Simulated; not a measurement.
Theory: DFT PBE, scalar-relativistic, plane waves, PAW.

Levels along Γ–X–M–Γ–R–X | R–M, in eV from the Fermi level, sorted by energy at each point. Points in fractions of the primitive reciprocal vectors: Γ (0.000 0.000 0.000), X (0.000 0.500 0.000), M (0.500 0.500 0.000), R (0.500 0.500 0.500).
```csv
point,"k (1/Å, with 2π)",band 22,band 23,band 24,band 25,band 26,band 27,band 28
Γ,0.000,-4.20,-0.06,-0.06,0.02,0.02,0.02,0.70
-,0.092,-4.20,-0.64,-0.10,-0.10,-0.02,0.32,0.72
-,0.184,-4.21,-1.32,-0.32,-0.32,0.08,0.51,0.76
-,0.276,-4.23,-1.96,-0.52,-0.52,0.25,0.72,0.83
-,0.368,-4.25,-2.52,-0.69,-0.69,0.47,0.91,0.99
-,0.461,-4.27,-2.95,-0.82,-0.82,0.71,0.99,1.30
-,0.553,-4.28,-3.23,-0.90,-0.90,0.91,1.06,1.66
X,0.645,-4.29,-3.33,-0.93,-0.93,1.00,1.08,2.00
-,0.737,-4.29,-3.27,-1.03,-0.93,1.05,1.11,2.08
-,0.829,-4.31,-3.13,-1.30,-0.94,1.18,1.20,2.09
-,0.921,-4.33,-2.95,-1.62,-0.96,1.34,1.34,2.06
-,1.013,-4.36,-2.75,-1.92,-0.98,1.51,1.54,1.91
-,1.105,-4.38,-2.55,-2.16,-1.00,1.67,1.70,1.75
-,1.198,-4.40,-2.41,-2.30,-1.02,1.47,1.85,1.93
M,1.290,-4.41,-2.35,-2.35,-1.02,1.39,1.92,1.92
-,1.420,-4.40,-2.40,-2.31,-1.01,1.51,1.83,1.89
-,1.550,-4.37,-2.47,-2.16,-0.97,1.37,1.61,1.89
-,1.680,-4.32,-2.40,-1.92,-0.88,0.99,1.34,1.82
-,1.811,-4.27,-2.07,-1.58,-0.73,0.62,1.08,1.43
-,1.941,-4.23,-1.48,-1.15,-0.49,0.32,0.88,1.08
-,2.071,-4.21,-0.69,-0.62,-0.19,0.12,0.62,0.75
Γ,2.201,-4.20,-0.06,-0.06,0.02,0.02,0.02,0.70
-,2.361,-4.23,-0.77,-0.63,-0.63,0.49,0.49,0.89
-,2.521,-4.36,-1.62,-1.14,-1.14,0.78,0.78,1.20
-,2.680,-4.61,-2.11,-1.49,-1.49,1.10,1.10,1.66
-,2.840,-4.90,-2.23,-1.68,-1.68,1.38,1.38,1.85
-,2.999,-5.11,-2.08,-1.75,-1.75,1.33,1.33,1.48
-,3.159,-5.25,-1.84,-1.73,-1.73,1.06,1.06,1.10
R,3.318,-5.30,-1.72,-1.72,-1.72,0.93,0.93,0.93
-,3.449,-5.25,-1.80,-1.76,-1.69,1.00,1.03,1.05
-,3.579,-5.12,-2.03,-1.84,-1.62,1.20,1.25,1.34
-,3.709,-4.92,-2.34,-1.83,-1.50,1.45,1.50,1.65
-,3.839,-4.70,-2.66,-1.68,-1.34,1.45,1.70,1.88
-,3.970,-4.49,-2.97,-1.39,-1.16,1.30,1.36,2.10
-,4.100,-4.34,-3.22,-1.08,-0.99,1.10,1.14,2.09
X,4.230,-4.29,-3.33,-0.93,-0.93,1.00,1.08,2.00
R,4.230,-5.30,-1.72,-1.72,-1.72,0.93,0.93,0.93
-,4.322,-5.26,-1.76,-1.76,-1.69,0.95,0.99,0.99
-,4.414,-5.14,-1.87,-1.87,-1.60,1.01,1.16,1.16
-,4.506,-4.97,-2.02,-2.02,-1.47,1.09,1.36,1.36
-,4.599,-4.78,-2.15,-2.15,-1.32,1.20,1.57,1.57
-,4.691,-4.59,-2.26,-2.26,-1.17,1.30,1.73,1.73
-,4.783,-4.46,-2.33,-2.33,-1.06,1.37,1.85,1.85
M,4.875,-4.41,-2.35,-2.35,-1.02,1.39,1.92,1.92
```

The cell has space group Pm-3m, 5 atoms and 50 electrons in the valence of the PAW potentials, and holds 3 elements, among them Ca; it is relaxed at this level.

Cutoff 420 eV, k mesh 6×6×6. No spin polarisation.

Which material gives these bands?

Ca3PbO, conventional cell a = 4.872 Å (cubic). Other compounds weren't ruled out.

Spin-orbit coupling is left out, which matters for the bands of heavy elements.

The cell was reached from a generator's guess, though it ends in a space group that the part of the Crystallography Open Database at hand lists for this formula.

Wall time of the runs with 5 atoms in the input, where recorded: PBE cell relaxation (2 runs), 19 to 21 s each; PBE single point, 78 s. They ran on one thread of Arm Neoverse N1. Launch command: `dft run input.yaml --threads 1 --pin off --max-ram 2560MiB --backend cpu --events-out ev --progress --plain --runs-dir out`. The times give a sense of scale, and aren't a controlled comparison. The hosts were shared with other jobs. The program was a development build.
